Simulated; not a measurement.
# PaAs2 in the UAs2-type structure

The computed numbers are results of PBE+U (U_eff = 3 eV on Pa 5f), scalar-relativistic (collinear spin) in a plane-wave PAW code at 420 eV, Γ-centred 6×6×4 mesh, 0.05 eV Gaussian smearing; PAW files: the program's generated set soft_2.

```yaml
crystal:
  lattice:
    - [4.01248, 0.00000, 0.00000]
    - [0.00000, 4.01248, 0.00000]
    - [0.00000, 0.00000, 8.23832]
  atoms:
    - { symbol: Pa, position: [0.50000, 0.00000, 0.27954] }
    - { symbol: Pa, position: [0.00000, 0.50000, 0.72046] }
    - { symbol: As, position: [0.50000, 0.00000, 0.63914] }
    - { symbol: As, position: [0.00000, 0.50000, 0.36086] }
    - { symbol: As, position: [0.00000, 0.00000, 0.00000] }
    - { symbol: As, position: [0.50000, 0.50000, 0.00000] }
```

The start was a prototype's sites filled with these elements; the Crystallography Open Database holds the compound in this structure.

Magnetic state: non-magnetic, site spin moments none.

The pressure at this geometry is 0.5 GPa.

Task: Which orbitals carry the states at the Fermi level, and how many states are there?

Result: Within 0.1 eV of it: Pa 5f 71 %, Pa 6d 15 %, As 4p 12 % (shares among the projected shells). The density of states at the Fermi level is about 3.9 states/eV per cell, averaged over 0.3 eV.

Density of states (tetrahedra, averaged over 0.5 eV; states/eV per cell of 6 atoms; energy in eV from the Fermi level; projections on Löwdin-orthogonalised atomic orbitals, summed over sites):

```
    E  total  As 4p  Pa 5f down  Pa 5f up  Pa 6d up  Pa 6d down
-6.10    0.1    0.1         0.0       0.0       0.0         0.0
-5.60    1.1    0.8         0.0       0.0       0.1         0.1
-5.10    3.4    2.1         0.0       0.0       0.4         0.4
-4.60    2.3    1.4         0.0       0.0       0.2         0.2
-4.10    4.0    2.4         0.1       0.1       0.5         0.5
-3.60    4.1    2.4         0.1       0.1       0.6         0.6
-3.10    6.2    3.6         0.1       0.1       1.0         1.0
-2.60    6.4    3.6         0.2       0.2       1.0         1.0
-2.10    4.3    2.5         0.3       0.3       0.5         0.5
-1.60    5.9    3.4         0.7       0.7       0.4         0.4
-1.10    1.9    1.0         0.3       0.3       0.1         0.1
-0.60    3.0    1.2         0.6       0.6       0.2         0.2
-0.10    3.3    0.5         1.1       1.1       0.2         0.2
 0.40   18.0    0.4         8.0       8.0       0.6         0.6
 0.90   25.3    0.8        11.1      11.1       0.9         0.9
 1.40    9.3    1.2         3.2       3.2       0.6         0.6
 1.90    2.6    0.7         0.5       0.5       0.3         0.3
```

These numbers lack spin–orbit coupling. A U this large suits oxides and halides; in a less ionic compound it may overlocalise the f shell and swell the cell.

Of two timed runs behind this (inputs of 6 atoms), the shorter needed 8.7 s of wall time and the longer 43 s, on 4 threads of Intel Xeon 6975P-C (Granite Rapids). Of these: PBE+U single point, 8.7 s. Launch command: `dft run input.yaml --threads 4 --pin off --max-ram 8192MiB --backend cpu --events-out ev --progress --plain --runs-dir out`. The hosts were shared, and the program was a development build.
